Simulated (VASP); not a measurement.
## ZrS2: single point with PBE

The system is ZrS2.

```
Zr S
1.0
     0.00000    3.09708    3.14158
     3.09708    0.00000    3.14158
     3.09708    3.09708    0.00000
Zr S
1 2
Direct
  0.00000 0.00000 0.00000
  0.25000 0.25000 0.25000
  0.75000 0.75000 0.75000
```

The cell was built by a generator and needn't be a form met in nature.

The cell isn't the ideal one: epitaxial_xy strain -1.0%.

```
Program             : VASP 6.6.1
Task                : single point
Functional          : PBE
Potentials or basis : VASP PAW PBE potentials, release 64 (Zr_sv, S)
Cutoff              : 520 eV
k mesh              : 8 × 8 × 8
Occupations         : fermi-dirac, width 0.02 eV
Spin                : no spin polarisation
```

```yaml
Pressure: 1.9 GPa
Band_gap_on_the_k_mesh: none (metal or under the smearing width)
```

Stress tensor (GPa, compression positive):
```
2.66 0.00 0.00
0.00 2.66 0.00
0.00 0.00 0.50
```

Levels at points of the mesh, in eV from the Fermi level:
```
           k point  band 8  band 9  band 10  band 11  band 12  band 13  band 14  band 15  band 16  band 17
(0.00, 0.00, 0.00)   -5.52   -5.46    -1.14    -0.92    -0.92    -0.16    -0.07     4.68     4.68     4.79
(0.50, 0.00, 0.00)   -4.63   -3.65    -3.18    -2.90    -2.88     0.40     0.44     2.08     4.33     4.33
(0.50, 0.50, 0.00)   -4.64   -4.64    -2.18    -2.18    -0.03    -0.02     1.05     2.14     3.30     3.30
(0.50, 0.00, 0.50)   -4.71   -4.60    -2.32    -2.11     0.00     0.14     1.05     2.24     3.34     3.38
```

It took 48 s on 1 thread of Intel(R) Xeon(R) Platinum 8559C (Emerald Rapids), with other jobs on the host, peak memory 0.23 GiB.
